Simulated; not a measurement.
# In3GaP4 (quasi-random alloy, started on the GaP lattice) (P1): band gap by G0W0 on LDA

Wanted: the gap of In3GaP4 (quasi-random alloy, started on the GaP lattice) (P1) with a many-body correction, and the time that it takes.

Program: an electronic-structure code. Level of theory: LDA, then G0W0 on it, plane waves, PAW. Results are calculated unless marked as measured.

### 1. Starting point

The cell holds 32 atoms: 4 Ga, 12 In and 16 P. Cell: a = 9.898 Å, b = 9.901 Å, c = 9.893 Å, α = 109.5°, β = 109.5°, γ = 109.5°. It derives from GaP.

The structure was relaxed with LDA. The runs that relaxed it are not among those shown. The default PAW set here is soft_2. Its files were made with PBE.

### 2. The LDA band structure

Levels along a band path and on the mesh show where this functional puts the band edges.

This step: DFT, LDA, plane waves, PAW.

input.yaml reads:

```yaml
crystal:
  lattice:
    - [-5.7157253596, 5.714119744, -5.7140078984]
    - [5.7178479516, 5.7163494784, 5.7141150407]
    - [5.7116550362, -5.7142268864, -5.7100447173]
  atoms:
    - { symbol: Ga, position: [0.0062605256, -0.0003827223, 0.0016119557] }
    - { symbol: In, position: [0.2475405168, 0.4953287688, 0.2481162535] }
    - { symbol: In, position: [0.4929097767, 0.0002785294, 0.4976180423] }
    - { symbol: In, position: [0.7524999517, 0.5043380545, 0.7522465831] }
    - { symbol: In, position: [0.747904229, 0.2502833834, 0.0026884215] }
    - { symbol: Ga, position: [0.0033113129, 0.7549409378, 0.2519456278] }
    - { symbol: In, position: [0.2479357613, 0.241514029, 0.493241913] }
    - { symbol: In, position: [0.5025710527, 0.7549647822, 0.7528052348] }
    - { symbol: In, position: [0.5029770067, 0.495682782, 0.0026947319] }
    - { symbol: In, position: [0.752318647, 4.07616e-05, 0.2476798655] }
    - { symbol: In, position: [-0.0029368916, 0.5046604498, 0.4975124692] }
    - { symbol: Ga, position: [0.2482105254, 0.0010991294, 0.7513787828] }
    - { symbol: In, position: [0.2475790953, 0.7584510292, 0.0017646202] }
    - { symbol: Ga, position: [0.4933099335, 0.2462363188, 0.2433477134] }
    - { symbol: In, position: [0.7567233559, 0.7499244696, 0.5020830441] }
    - { symbol: In, position: [0.0018808696, 0.2446160743, 0.7523275803] }
    - { symbol: P, position: [-0.00391667, 0.2332733846, 0.0012711274] }
    - { symbol: P, position: [0.2359467667, 0.7466537607, 0.2475467035] }
    - { symbol: P, position: [0.5020533929, 0.2529518826, 0.4868609721] }
    - { symbol: P, position: [0.76550547, 0.7659843909, 0.7639381637] }
    - { symbol: P, position: [0.7664203475, 0.5138906057, 0.0149581098] }
    - { symbol: P, position: [-0.0003356906, -0.0134141436, 0.2344040139] }
    - { symbol: P, position: [0.2491434801, 0.4976657437, 0.5016941961] }
    - { symbol: P, position: [0.4861097048, 0.0030803127, 0.7509972971] }
    - { symbol: P, position: [0.4962308885, 0.7465210875, 0.0008767851] }
    - { symbol: P, position: [0.7350821813, 0.2495840295, 0.2508008487] }
    - { symbol: P, position: [0.0155426831, 0.7667101155, 0.5005053025] }
    - { symbol: P, position: [0.2524553574, 0.2373518121, 0.7479773156] }
    - { symbol: P, position: [0.2489612181, 0.0128211133, -0.0027440568] }
    - { symbol: P, position: [0.5019824434, 0.4893875507, 0.2538494849] }
    - { symbol: P, position: [0.7456223037, -0.0032061036, 0.4975818753] }
    - { symbol: P, position: [0.0022004545, 0.4987676802, 0.7504190218] }
kpoints:
  mp_grid: { grid: [4, 4, 4] }
  band_path:
    path:
      - [[0.0, 0.0, 0.0], [0.5, 0.0, 0.0]]
      - [[0.0, 0.5, 0.0], [0.0, 0.0, 0.0], [0.0, 0.0, 0.5]]
      - [[0.5, 0.5, 0.5], [0.0, 0.0, 0.0]]
    npoints: 10
hamiltonian:
  xc: lda
scf:
  occupations: { method: fermi_dirac, width: 0.02 }
  n_extra_bands: 14
output:
  eigenvalues: true
  write_density: true
  write_potential: true
  elf: true
  volumetric_format: npy
```

Run with:

```
$ dft run input.yaml --threads 3 --pin off --max-ram 92160MiB --backend cuda --events-out ev --progress --plain --runs-dir out --devices 1 --max-vram 13GiB  # rebuilt from the run's record
```

Numbers of over 12 decimals in the logs are rounded to 6 here.

Log:

```text
scf.n_extra_bands = 14 over 144 filled bands (N_el = 288.0): the run solves 158 bands
GPUs: using 1 of 1 available (devices: 1).
Engine: dft, x86_64-unknown-linux-gnu
Pseudopotentials: kind: paw
Pseudopotential: Ga, paw, valence charge 13, recommended cutoff 420 eV (normal), Ga.paw
Pseudopotential: In, paw, valence charge 13, recommended cutoff 420 eV (normal), In.paw
Pseudopotential: P, paw, valence charge 5, recommended cutoff 420 eV (normal), P.paw
Functional definition: SPW92
  exchange = slater_x
  correlation = pw_c
GPU FFT provider: cuFFT
GPU libraries: cuBLAS 13.8.2, cuFFT 12.4.0, cuSOLVER 12.3.4
Crystal: 32 atoms, lattice volume = 746.245 Å³
Basis set: ecut = 420 eV, 14627 PW (Γ)
Bands: 158, of which v1, the nominal top of the filled ones, is band 144 counted from 1 (143 counted from 0)
Symmetry: 1 space group operations
Space group: P1 (ITA 1), of the structure as read, at distance tolerance 9.1e-5 Å
k-points: 36 of 64 (time reversal used)
Non-local potential: Ga, projectors of the file, l = 0: 2, l = 1: 2, l = 2: 3, l = 3: 1
Non-local potential: In, projectors of the file, l = 0: 2, l = 1: 2, l = 2: 2, l = 3: 2
Non-local potential: P, projectors of the file, l = 0: 2, l = 1: 2, l = 2: 2
PAW form: soft (Blöchl's): semilocal exchange-correlation on the pseudo side does not see the compensation charge
PAW frozen core: Ga, regenerated for the run's functional, and the local potential with it (the file was generated under x = pbe(κ = 0.804, μ = 0.219515), c = pbe(β = 0.066725))
PAW frozen core: In, regenerated for the run's functional, and the local potential with it (the file was generated under x = pbe(κ = 0.804, μ = 0.219515), c = pbe(β = 0.066725))
PAW frozen core: P, regenerated for the run's functional, and the local potential with it (the file was generated under x = pbe(κ = 0.804, μ = 0.219515), c = pbe(β = 0.066725))
PAW one-centre angular grid: Ga, 590 points (default); XC on 64 Gauss nodes
PAW one-centre angular grid: In, 590 points (default); XC on 64 Gauss nodes
PAW one-centre angular grid: P, 110 points (default); XC on 64 Gauss nodes
Initial density: superposition of atomic densities (neutral atoms: chi_scale 0, normalization atom), corrected by the library's trained network
Initial wavefunctions: pseudopotential atomic-orbital guess
GPU buffer pool allocated for 373248 grid points (all kernels)
GPU transforms: local potential and band sums: pruned to the plane-wave sphere, on 72×72×72
Functional: x = slater, c = lda
SCF iter   1: F=—  HF=-91937.462393 eV  |F-HF|=—  |Δ(HF+E_count)|=         —  Δρ=8.01e-3  dr2=4.63e-1  ethr=1.77e-3  ⟨swp⟩=8.9  Hψ=27898  notcnv=0  defer=2
preconditioner: auto → Resta (q_TF=auto, 2.328 Å⁻¹)  ε∞=4.4  [insulator: Δε(μ)=0.722 eV  Ē_g=12.516 eV  σ=0.020 eV  W_gap=1.00  n_scr=140 (ndim 8)  ℏωp=23.1 eV  f_vac=0.013  D(μ)=0.00/eV (n_scr^D=0)  ε∞_Penn≈4.4]
SCF iter   2: F=—  HF=-91937.321793 eV  |F-HF|=—  |Δ(HF+E_count)|=   1.41e-1  Δρ=3.63e-3  dr2=9.72e-2  ethr=1.61e-4  ⟨swp⟩=2.1  Hψ=8725  notcnv=0  defer=281
SCF iter   3: F=—  HF=-91937.294146 eV  |F-HF|=—  |Δ(HF+E_count)|=   2.76e-2  Δρ=6.81e-4  dr2=3.29e-3  ethr=3.37e-5  ⟨swp⟩=3.8  Hψ=12445  notcnv=0  defer=281
SCF iter   4: F=—  HF=-91937.294966 eV  |F-HF|=—  |Δ(HF+E_count)|=   8.20e-4  Δρ=3.79e-4  dr2=9.55e-4  ethr=1.14e-6  ⟨swp⟩=2.0  Hψ=10678  notcnv=0  defer=281
SCF iter   5: F=—  HF=-91937.293042 eV  |F-HF|=—  |Δ(HF+E_count)|=   1.92e-3  Δρ=1.00e-4  dr2=1.01e-4  ethr=3.32e-7  ⟨swp⟩=2.0  Hψ=10570  notcnv=0  defer=281
SCF iter   6: F=—  HF=-91937.292331 eV  |F-HF|=—  |Δ(HF+E_count)|=   7.11e-4  Δρ=3.05e-5  dr2=9.26e-6  ethr=3.52e-8  ⟨swp⟩=2.0  Hψ=6664  notcnv=0  defer=281
SCF iter   7: F=—  HF=-91937.293392 eV  |F-HF|=—  |Δ(HF+E_count)|=   1.06e-3  Δρ=8.47e-6  dr2=5.11e-7  ethr=3.22e-9  ⟨swp⟩=3.0  Hψ=12431  notcnv=0  defer=281
SCF iter   8: F=-91937.293392 eV  HF=-91937.293392 eV  |F-HF|=2.20e-8  |Δ(HF+E_count)|=   8.04e-8  Δρ=1.81e-6  dr2=5.07e-8  ethr=3.47e-11  ⟨swp⟩=10.6  Hψ=22364  notcnv=0
SCF 1 converged in 8 iterations: F = -91937.293392 eV  dr2 = 5.07e-8
  greatest PAW one-centre occupation: 0.994 electrons in one spin orbital (limit 2), on the Ga atom at site 5 (counted from 0), in its partial waves of l = 2
device memory: the entry about to start is reckoned to put 7.4 GiB on a device that reports 45.3 GiB free (of which the cap on the GPU budget leaves the run 13.0 GiB)
NSCF: frozen V_eff on 43 k-points
SCF converged after 8 iterations
Free energy (F): -91937.293392 eV
Harris-Foulkes:  -91937.293392 eV  (|F-HF|=2.20e-8)
Internal energy: -91937.293392 eV  (E = F + TS)
E sigma→0 (E₀):  -91937.293392 eV
Fermi energy:    7.513946 eV
--- Per-component energies (eV) ---
  E_band       = -863.275689
  E_kinetic    = 4530.283998
  E_local      = -25545.052862  (includes V_loc(G=0)·N_el)
  E_nonlocal   = 6718.129071
  E_hartree    = 10651.854526
  E_xc         = -3817.664012
  E_vxc        = -2423.746712  (∫ρ·V_xc dr)
  E_paw        = -64488.850583  (= ΣΔE_a)
  E_vpaw       = -5446.594263  (= ΣTr[D̂ρ^β])
  E_aug_tail   = -0.000102  (compensation charges beyond the density's cutoff)
  E_ewald      = -19998.199408
  E_core_change = 12.205980  (= ΣΔE_core)
  E_smearing   = -0.000000  (= −TS)
  E_closure    = 0.000000  (closes the sum)
  Σ components = -91937.293392   (vs F -91937.293392, Δ=0.00e0)
--- Band table (eV; the first three rows and the last of 36) ---
  k-point 0: bands = [... 140 lower, 6.1877, 7.0824, 7.0986, 7.1167, 7.8977, 8.5735, 8.5994, 8.6220, ... 10 higher]
  k-point 1: bands = [... 140 lower, 6.2240, 6.4790, 6.7591, 7.0415, 8.7333, 8.8754, 8.8976, 8.9510, ... 10 higher]
  k-point 2: bands = [... 140 lower, 5.9737, 5.9914, 6.7809, 6.8906, 9.0609, 9.1884, 9.2880, 9.4439, ... 10 higher]
  k-point 35: bands = [... 140 lower, 6.1262, 6.1384, 6.1550, 6.1933, 8.3232, 8.4377, 8.4662, 8.6088, ... 10 higher]
```

Elapsed: 19 s, on 1 × NVIDIA H100 80GB HBM3 (shared by 6 runs) with 3 threads of AMD EPYC 7R13 (Zen 3), shared host; peak memory 2.4 GiB; 28 s of CPU time.

Reading the cycles: dr2 is the Hartree energy of the density residual (eV), the measure of convergence; HF is the Harris–Foulkes estimate of the energy, which meets the free energy F at convergence.

Numbers from this step:

- filled bands: 144
- gap: 0.7810 eV
- valence top at: Γ
- conduction bottom at: Γ
- least direct gap: 0.7810 eV

Over mesh and path the gap is 0.781 eV, in a supercell, where edges may be folded.

The electronic bands at the labelled points (eV, zero at the top of the highest nominally filled band):

```
    point  band 141  band 142  band 143  band 144  band 145  band 146  band 147  band 148
        Γ     -0.93     -0.03     -0.02      0.00      0.78      1.46      1.48      1.51
  halfway     -0.94     -0.63     -0.34     -0.08      1.62      1.74      1.79      1.81
        X     -1.14     -1.10     -0.34     -0.22      1.96      2.17      2.23      2.33
jump to Y     -1.13     -1.13     -0.36     -0.20      1.94      2.24      2.27      2.34
  halfway     -0.99     -0.63     -0.34     -0.07      1.63      1.75      1.76      1.81
        Γ     -0.93     -0.03     -0.02      0.00      0.78      1.46      1.48      1.51
  halfway     -0.89     -0.64     -0.36     -0.08      1.62      1.76      1.78      1.83
        Z     -1.14     -1.13     -0.34     -0.23      1.94      2.07      2.17      2.33
jump to R     -0.99     -0.98     -0.96     -0.92      1.21      1.32      1.35      1.49
  halfway     -0.60     -0.56     -0.51     -0.48      1.55      1.66      1.72      1.80
        Γ     -0.93     -0.03     -0.02      0.00      0.78      1.46      1.48      1.51
```

ELF in the ac plane at fractional y = 0.000, with atoms of Ga and In and P within 0.2 Å of it. It is the smooth field of the valence electrons, not physical close to the nuclei.

Values, 13 rows by 16 columns, each cell a mean:
```
0.15 0.44 0.82 0.42 0.52 0.64 0.19 0.04 0.09 0.11 0.07 0.03 0.03 0.12 0.25 0.15
0.20 0.34 0.65 0.75 0.61 0.37 0.29 0.47 0.61 0.59 0.28 0.05 0.03 0.11 0.22 0.22
0.03 0.11 0.30 0.22 0.12 0.28 0.74 0.51 0.41 0.72 0.34 0.04 0.02 0.04 0.06 0.05
0.02 0.13 0.24 0.11 0.14 0.45 0.83 0.27 0.45 0.62 0.18 0.03 0.04 0.06 0.05 0.03
0.03 0.14 0.25 0.24 0.22 0.42 0.72 0.77 0.60 0.34 0.18 0.30 0.45 0.48 0.27 0.06
0.03 0.06 0.10 0.09 0.06 0.15 0.32 0.23 0.16 0.23 0.52 0.68 0.53 0.74 0.45 0.07
0.02 0.03 0.03 0.02 0.03 0.15 0.25 0.04 0.04 0.27 0.78 0.32 0.18 0.66 0.33 0.03
0.21 0.27 0.18 0.05 0.04 0.17 0.23 0.21 0.24 0.38 0.75 0.78 0.76 0.52 0.18 0.11
0.64 0.73 0.49 0.09 0.03 0.10 0.16 0.16 0.12 0.17 0.38 0.35 0.23 0.23 0.34 0.60
0.11 0.65 0.46 0.06 0.02 0.03 0.04 0.03 0.02 0.11 0.24 0.11 0.02 0.20 0.65 0.56
0.65 0.70 0.25 0.06 0.12 0.16 0.10 0.03 0.03 0.15 0.23 0.18 0.19 0.33 0.77 0.63
0.49 0.34 0.33 0.49 0.62 0.65 0.35 0.06 0.03 0.11 0.18 0.20 0.18 0.23 0.50 0.62
0.10 0.25 0.73 0.52 0.30 0.71 0.38 0.04 0.02 0.03 0.05 0.04 0.03 0.07 0.23 0.17
```
Columns run along a (9.9 Å), rows up along c (9.9 Å). Atoms in or near the plane, at fractional coordinates: Ga at (0.01, 0.00), In at (0.49, 0.50), In at (0.75, 0.25), Ga at (0.25, 0.75), P at (0.00, 0.23), P at (0.49, 0.75), P at (0.25, 0.00), P at (0.75, 0.50).

Valence density in the ac plane at fractional y = 0.000, with atoms of Ga and In and P within 0.2 Å of it. It is the smooth field of the valence electrons, not physical close to the nuclei.

Ten steps, logarithmic in the rise over the least value, from '0' (0 e/Å³) to '9' (39 e/Å³), each cell a mean:
```
8521221111000000000000000137
2111122211000000000000000123
0000111110000000000000000001
0000011211001111100000000000
0000014642111112100000000000
0000148962122001100000000000
0000148841121111100000000000
0000123211112221000000000000
0000011000011111000000000000
0000000000001122100011111000
0000000000012454211111211000
0000000000024675311210111000
0000000000025664212211210000
0000000000023432111222110000
0000000000011110001111110000
1111000000000000000112211001
1221000000000000000245531111
0111000000000000001467631121
1111000000000000002466521121
2210000000000000001344211122
1110000000000000000111000111
2210001111000000000000000011
6521111121100000000000000013
9731221011100000000000000137
```
Columns run along a (9.9 Å), rows up along c (9.9 Å). Atoms in or near the plane, at fractional coordinates: Ga at (0.01, 0.00), In at (0.49, 0.50), In at (0.75, 0.25), Ga at (0.25, 0.75), P at (0.00, 0.23), P at (0.49, 0.75), P at (0.25, 0.00), P at (0.75, 0.50).

(Part 1 of 3 ends here.)

[Paths, hosts, dates, memory and timing lines, banners, echoed tables and standing remarks are left out of the program output.]

[Logs are printed without paths, hosts, clocks, repeated set-up lines and the standing remarks that a program may print on its own settings, such as how far it seeks lower states.]

[Runs of the session that timed out or met a known fault of the program may be left out.]

[Cells called generated may have been cut or substituted from an entry of the Crystallography Open Database or the Materials Project.]

[Hosts, paths, dates, database ids (printed as entryN), source tags and the programs' standing remarks are cut or masked in the printed files.]

[Where an RPA ε∞ is given, it is that of the G0W0 mesh and is not shown converged in it. Names of k-points follow the symmetry that the program found, which can be lower than the space group named. Band edges on a path are those of the sampled points; other points can move an edge, and change direct to indirect where valleys lie close.]

[Hybrid gaps are those of their k-mesh and are not shown converged in it.]
